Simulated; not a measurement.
The calculation used an electronic-structure code, DFT PBE, scalar-relativistic, plane waves, PAW. All cells share a 420 eV cutoff and Γ-centred k meshes spaced at most about 0.3 Å⁻¹ (about 0.25 or finer for metals, 2π included). No spin polarisation.

Each guess is relaxed in cell and atoms at zero pressure, on a coarse mesh first where it starts far from rest and then on a converged one. The steps can't lower the symmetry of the start, but it can rise. Energies are static (0 K, no zero-point motion).

Two unrelaxed guesses for Zr₄Cl:

A.

```xyz
5
Lattice="2.4715 1.4269 4.4283 -2.4715 1.4269 4.4283 0.0000 -2.8538 4.4283" Properties=species:S:1:pos:R:3 pbc="T T T"
Zr    0.0000   -1.4269    2.2142
Zr    1.2357    0.7135    2.2142
Zr   -1.2357    0.7135    2.2142
Zr    0.0000    0.0000    0.0000
Cl    0.0000    0.0000    6.6425
```

B.

```xyz
5
Lattice="4.5352 0.0000 0.0000 0.0000 4.5352 0.0000 0.0000 0.0000 4.5352" Properties=species:S:1:pos:R:3 pbc="T T T"
Zr    2.2676    0.0000    0.0000
Zr    0.0000    2.2676    0.0000
Zr    0.0000    0.0000    2.2676
Zr    2.2676    2.2676    2.2676
Cl    0.0000    0.0000    0.0000
```

**Question.** Do they relax into the same structure? If not, which is lower?

**Answer.** No. B ends lower, by 0.98 eV/atom. A: R-3m at 18.7 Å³/atom → R-3m at 28.8 Å³/atom; B: Pm-3m at 18.7 Å³/atom → Pm-3m at 22.5 Å³/atom. Counting Zr atoms around Cl (those within 1.25 times the shortest such distance or 1.15 times the sum of covalent radii), the end of A and the end of B both have Cl 6. End of A. Conventional cell: a = 5.770 Å, c = 14.997 Å. Around Zr on a site of symmetry 2/m lie 6 Zr at 2.88–3.00 Å and 2 Cl at 2.88 Å; Zr on a site of symmetry -3m has 6 Zr at 3.00 Å; Cl has 6 Zr at 2.88 Å. End of B. Conventional cell: a = 4.831 Å. Zr on a site of symmetry 4/mmm has 2 Cl at 2.42 Å and 12 Zr at 3.42 Å; Zr on a site of symmetry m-3m is surrounded by 12 Zr at 3.42 Å; Cl is surrounded by 6 Zr at 2.42 Å.

Ends held by symmetry can be saddle points. Neither end is the lowest form computed: that has space group P-3m1 (No. 164) and lies 0.33 eV/atom below the better end. A magnetic state wasn't ruled out in cells without spin, among them Pm-3m, R-3m. Some candidate types were left out of the draw beforehand, so a known form may be missing.
